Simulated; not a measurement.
## Wurtzite alloy of GaN and ZnO (24 of 48 Ga sites, 24 of 48 N sites exchanged), 96 atoms

PAW, plane waves. PBEsol relaxation of cell lengths and atoms (angles held) at the single k point (½, ½, ½); single points on the relaxed atoms at the Γ point alone, onto which points of the small cell's zone fold. Arrangement: quasirandom. No spin–orbit coupling unless named.

Relaxed structure:

```
CELL_PARAMETERS angstrom
9.60541 0.00000 0.00000
0.00000 11.20413 0.00000
0.00000 0.00000 10.46265
ATOMIC_POSITIONS crystal
Zn 0.17315 0.08196 0.25267
Zn 0.99177 0.33632 0.75466
Zn 0.51165 0.08604 0.75348
Zn 0.34135 0.33064 0.24121
Zn 0.33679 0.33350 0.75215
Zn 0.15768 0.58154 0.25292
Zn 0.99883 0.83065 0.24237
Zn 0.81759 0.08625 0.75866
Zn 0.64887 0.33519 0.25044
Zn 0.82407 0.57888 0.75650
Zn 0.66863 0.82819 0.75736
Zn 0.99300 0.16268 0.99424
Zn 0.33394 0.16673 0.00828
Zn 0.17047 0.42174 0.99924
Zn 0.00736 0.65872 0.49210
Zn 0.00141 0.66737 0.00232
Zn 0.66820 0.17327 0.49763
Zn 0.67283 0.16620 0.99394
Zn 0.51298 0.40063 0.50455
Zn 0.50237 0.41967 0.99752
Zn 0.16190 0.91126 0.00616
Zn 0.83130 0.40228 0.50850
Zn 0.50642 0.92538 0.50078
Zn 0.83662 0.92548 0.49646
Ga 0.16557 0.08447 0.74760
Ga 0.99995 0.33239 0.25517
Ga 0.49300 0.08386 0.25253
Ga 0.17001 0.58624 0.75584
Ga 0.99182 0.82961 0.75791
Ga 0.83003 0.08057 0.25317
Ga 0.67824 0.32920 0.75521
Ga 0.49596 0.58108 0.24557
Ga 0.50475 0.58891 0.75121
Ga 0.32791 0.84215 0.24137
Ga 0.33896 0.82908 0.75701
Ga 0.84020 0.58404 0.24284
Ga 0.66932 0.84075 0.24499
Ga 0.99753 0.16624 0.49419
Ga 0.33639 0.15974 0.49534
Ga 0.16454 0.41570 0.49939
Ga 0.32726 0.66388 0.50275
Ga 0.33342 0.66851 0.98903
Ga 0.16331 0.92005 0.49005
Ga 0.82613 0.41832 0.99104
Ga 0.66919 0.66712 0.50202
Ga 0.66871 0.66719 0.98592
Ga 0.50138 0.91261 0.00121
Ga 0.83658 0.91682 0.00024
O 0.98811 0.17406 0.19191
O 0.01022 0.16435 0.68352
O 0.32536 0.16296 0.68477
O 0.15806 0.40958 0.19110
O 0.16779 0.42508 0.68601
O 0.01123 0.67195 0.68855
O 0.66405 0.15840 0.19191
O 0.50145 0.42476 0.69372
O 0.34196 0.67506 0.18495
O 0.16975 0.91599 0.68594
O 0.84193 0.41889 0.18497
O 0.66445 0.66858 0.19499
O 0.48957 0.91383 0.68833
O 0.84038 0.90972 0.68446
O 0.16914 0.08590 0.92308
O 0.99662 0.33560 0.94699
O 0.49515 0.07153 0.94130
O 0.32834 0.32775 0.45989
O 0.33006 0.32850 0.93418
O 0.00785 0.83088 0.45359
O 0.49822 0.60528 0.42890
O 0.32388 0.82656 0.43722
O 0.82443 0.59385 0.42650
O 0.66678 0.82540 0.43103
N 0.33613 0.16650 0.19200
N 0.99672 0.66416 0.19307
N 0.66310 0.17369 0.68619
N 0.49316 0.42917 0.18577
N 0.33345 0.66921 0.68520
N 0.16538 0.91671 0.19521
N 0.83258 0.41819 0.69170
N 0.66260 0.66811 0.67910
N 0.50002 0.91420 0.19147
N 0.82991 0.91986 0.18996
N 0.16635 0.08232 0.45109
N 0.00897 0.33035 0.43728
N 0.49710 0.08348 0.43544
N 0.17835 0.57473 0.44095
N 0.17292 0.58482 0.93536
N 0.99667 0.83459 0.93376
N 0.83840 0.08582 0.43396
N 0.83427 0.07475 0.94158
N 0.67129 0.33812 0.42949
N 0.66756 0.33213 0.93923
N 0.49977 0.59055 0.93473
N 0.33651 0.83478 0.93736
N 0.83019 0.58161 0.94756
N 0.66760 0.83339 0.94659
```

**Question.** What are the mean bond lengths by pair (pairs within 1.2 times the sum of covalent radii, less contacts 15 % beyond the pair's median; cation–cation pairs of compounds aside; long ionic contacts are cut short by that bound)?

**Answer.** Ga–N 1.904 ± 0.042 Å (standard deviation, 49 bonds); Ga–O 1.954 ± 0.071 Å (standard deviation, 47 bonds); N–Zn 1.956 ± 0.047 Å (standard deviation, 47 bonds); O–Zn 2.057 ± 0.071 Å (standard deviation, 46 bonds).

**Question.** What gap lies between the top filled and the lowest empty level in the single points?

**Answer.** HSE06 1.30 eV (52 s on NVIDIA GB300).
